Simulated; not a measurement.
# DyBe: a bulk modulus from differences

The structure comes from a generated guess, relaxed at this level; another structure or a mixture of phases may lie lower.

Level of theory: DFT PBE, scalar-relativistic, plane waves, PAW, and for the lanthanide a 4f-in-core norm-conserving potential. Cutoff 630 eV, Γ-centred 10×10×10 mesh (4-atom cell), Gaussian smearing of 0.10 eV, no spin polarisation.

```
Dy Be
1.0
     4.71785    0.00000    0.00000
    -2.35892    4.08578    0.00000
     0.00000    0.00000    4.03249
Dy Be
2 2
Cartesian
  0.0000 2.7239 1.0081
  2.3589 1.3619 3.0244
  0.0000 0.0000 1.0081
  0.0000 0.0000 3.0244
```

The cell was set to several volumes, with shape and atoms relaxed at each where symmetry leaves them free. Pressure is positive in compression, and energies count from the lowest row. No row has a gap on its mesh.

```
row  V (Å³/atom)  P (GPa)  ΔE (meV/atom)
  1       17.101    10.02           65.9
  2       17.684        ?              ?
  3       18.267     4.31           14.7
  4       18.850     2.01            3.4
  5       19.433     0.01            0.0
  6       20.016    -1.72            3.3
  7       20.599    -3.23           12.5
  8       21.376    -4.96           32.6
```

Question: Find B = −V·ΔP/ΔV from rows 4 and 6 and from rows 1 and 3, and from the two its slope B′ and its value B0 at zero pressure.

Answer: Rows 4 and 6 give −(18.850 + 20.016)/2 × (-1.72 − (2.01))/(20.016 − 18.850) = 62.2 GPa at a mean pressure of 0.14 GPa. Rows 1 and 3 give −(17.101 + 18.267)/2 × (4.31 − (10.02))/(18.267 − 17.101) = 86.6 GPa at a mean pressure of 7.16 GPa. So B′ = (86.6 − 62.2)/(7.16 − (0.14)) = 3.48 and B0 = 62.2 − 3.48 × (0.14) = 61.7 GPa. A third-order Birch–Murnaghan fit to all the energies gives B0 = 62.1 GPa and B′ = 3.8.

Question: Estimate the pressure and energy of row 2.

Answer: From row 5, V0 = 19.433 × (1 + (0.01)/61.7) = 19.436 Å³/atom. Murnaghan's form P = (B0/B′)·[(V0/V)^B′ − 1] gives (61.7/3.48) × [(19.436/17.684)^3.48 − 1] = 6.90 GPa; the computed pressure is 6.97 GPa, so the estimate is off by -0.07 GPa. The work of compression from row 3, with the mean of the two pressures, gives ΔE = 14.7 + (6.90 + 4.31)/2 × (18.267 − 17.684)/160.2 × 1000 = 35.1 meV/atom (1 eV/Å³ = 160.2 GPa); the computed value is 35.1 meV/atom.

All volumes keep the k mesh of the relaxed cell. A later test with randomly moved atoms came back to the same energy, though modes that don't fit the test's cell weren't probed.

The lanthanide is trivalent by construction, without f bands, f moments or other valences.

Wall-clock times with 4 atoms in the input, where recorded: PBE fixed-volume relaxation (7 runs), 48 to 97 s each; PBE cell relaxation (2 runs), 69 s to 4.6 min each. They ran on one thread of Intel Xeon Platinum 8375C (Ice Lake). Launch command: `dft run input.yaml --threads 1 --pin off --max-ram 2816MiB --backend cpu --events-out ev --progress --plain --runs-dir out`. Each time covers all that its run computed. The hosts were shared, and the program was a development build.
